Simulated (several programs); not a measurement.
SnI2 (2H monolayer) from semi-empirical methods to plane-wave DFT

A free-standing 2H monolayer of SnI2, relaxed with r2SCAN in the unnamed code, was computed with several methods. In-plane lattice: a = 4.375 Å, b = 4.375 Å, γ = 120.0°; thickness between the outer nuclei 4.03 Å. Sn is surrounded by 6 I at 3.23 Å; I is surrounded by 3 Sn at 3.23 Å. Computed, not measured; no magnetism was allowed, and whether the structure is a known phase isn't checked.

```
CELL_PARAMETERS angstrom
4.37502 0.00000 0.00000
-2.18751 3.78888 0.00000
0.00000 0.00000 31.00983
ATOMIC_POSITIONS crystal
Sn 0.33333 0.66667 0.29023
I 0.66667 0.33333 0.35524
I 0.66667 0.33333 0.22523
```
Two periodic directions, a and b.

Gaps and times are for a single point on this cell. Times are rough, from shared hosts (Arm Neoverse V2), and each method has its own mesh and cell size. PM6 (MOPAC), PM7 (MOPAC), GFN1-xTB (tblite), GFN2-xTB (tblite) treat a cluster of cells at its zone centre, which samples few k points: where these miss a band edge, the gap comes out too large for that reason alone. Gaps from k meshes are read at a limited set of points (mesh, symmetry points, PBE's band edges), so each method's own least gap may be somewhat smaller. xTB and the PM methods were fitted mostly to molecules, and can miss a solid's gap by electronvolts. Minimal bases can be far off for gaps. Times of the plane-wave ladder aren't listed, since it ran on unlike processors and cards. GLLB-SC's gap includes the derivative discontinuity. d marks a direct gap, i an indirect one (no mark: not told apart).

| method | kind | gap (eV) | atoms computed | processor time |
| --- | --- | --- | --- | --- |
| PM7 (MOPAC) | semi-empirical | 6.78 | cluster | – |
| GFN1-xTB (tblite) | tight binding | 3.89 | cluster | – |
| GFN2-xTB (tblite) | tight binding | 3.98 | cluster | – |
| PM6 (MOPAC) | semi-empirical | 5.69 | cluster | – |
| PBE/single zeta (GPAW) | small basis | 2.19 i | 3 | – |
| light PBE (260 eV and a coarse mesh) | light plane-wave | 2.08 i | 3 | 8.3 s |
| LDA | semilocal | 2.02 i | 3 | – |
| PBE+SOC | semilocal | 1.89 i | 3 | – |
| PBE | semilocal | 2.07 i | 3 | – |
| r2SCAN | semilocal | 2.23 i | 3 | – |
| PBE0 | hybrid | 3.31 i | 3 | – |
| HSE06 | hybrid | 2.64 i | 3 | – |
| GLLB-SC (GPAW) | model potential | 3.29 | 3 | – |
| Hartree-Fock | exact exchange | 7.35 i | 3 | – |
| r2SCANh | hybrid | 2.70 i | 3 | – |
| HSE06+SOC | hybrid | 2.45 i | 3 | – |

Against HSE06 (2.64 eV) and with closed or daggered gaps left aside, the nearest gap at the points sampled is that of r2SCANh (+0.06 eV) and the farthest that of Hartree-Fock (+4.71 eV). HSE06 is only a yardstick of convenience, and nearness to it can be luck.

Only the rows marked +SOC include spin-orbit coupling.
